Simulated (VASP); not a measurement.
Set up this calculation in VASP 6.6.1, as the native input.

```yaml
Task: single point
Functional: PBE
Dispersion: D3(BJ)
Potentials_or_basis: VASP PAW PBE potentials, release 64 (C, F)
Cutoff: 520 eV
k_mesh: 9 × 9 × 1
Occupations: gaussian, width 0.1 eV
Spin: no spin polarisation
Dipole_correction: yes
Further_INCAR_settings: ALGO = Normal; EDIFF = 1e-06; NBANDS = 19
```

The structure of CF lies in POSCAR:

```
CF
1.0
    2.4821600000      0.0000000000      0.0000000000
   -1.2410800000      2.1496136163      0.0000000000
    0.0000000000      0.0000000000     32.0000000000
C F
2 2
Direct
    0.3333333333      0.6666666667      0.5079166667
    0.6666666667      0.3333333333      0.4920833333
    0.3333333333      0.6666666667      0.5494791667
    0.6666666667      0.3333333333      0.4505208333
```

The cell was built by a generator and needn't be a form met in nature.

These files were run (other wordings do the same):

INCAR

```
SYSTEM = CF
  PREC = Accurate
  ENCUT = 520
  EDIFF = 1E-6
  ISMEAR = 0
  SIGMA = 0.1
  LREAL = .FALSE.
  LASPH = .TRUE.
  NELM = 100
  ALGO = Normal
  ISIF = 2
  LWAVE = .FALSE.
  LCHARG = .FALSE.
  LDIPOL = .TRUE.
  IDIPOL = 3
  DIPOL = 0.5 0.5 0.500
  GGA = PE
  IVDW = 12
  NBANDS = 19
```

KPOINTS

```
regular mesh
0
G
  9 9 1
  0 0 0
```

Potentials or basis: VASP PAW PBE potentials, release 64 (C, F).

The run is started by

```console
$ cat potpaw_PBE.64/C/POTCAR potpaw_PBE.64/F/POTCAR > POTCAR
$ mpirun -np 1 vasp_std > vasp.out
```

It gave:

```json
{"Largest force": "2.234 eV/Å", "Band gap on the k mesh": "3.16 eV, direct", "Dispersion energy per atom": "-0.082 eV"}
```

Wall time 52 s on 1 thread of Intel(R) Xeon(R) Platinum 8488C (Sapphire Rapids) (shared host), peak memory 0.27 GiB.
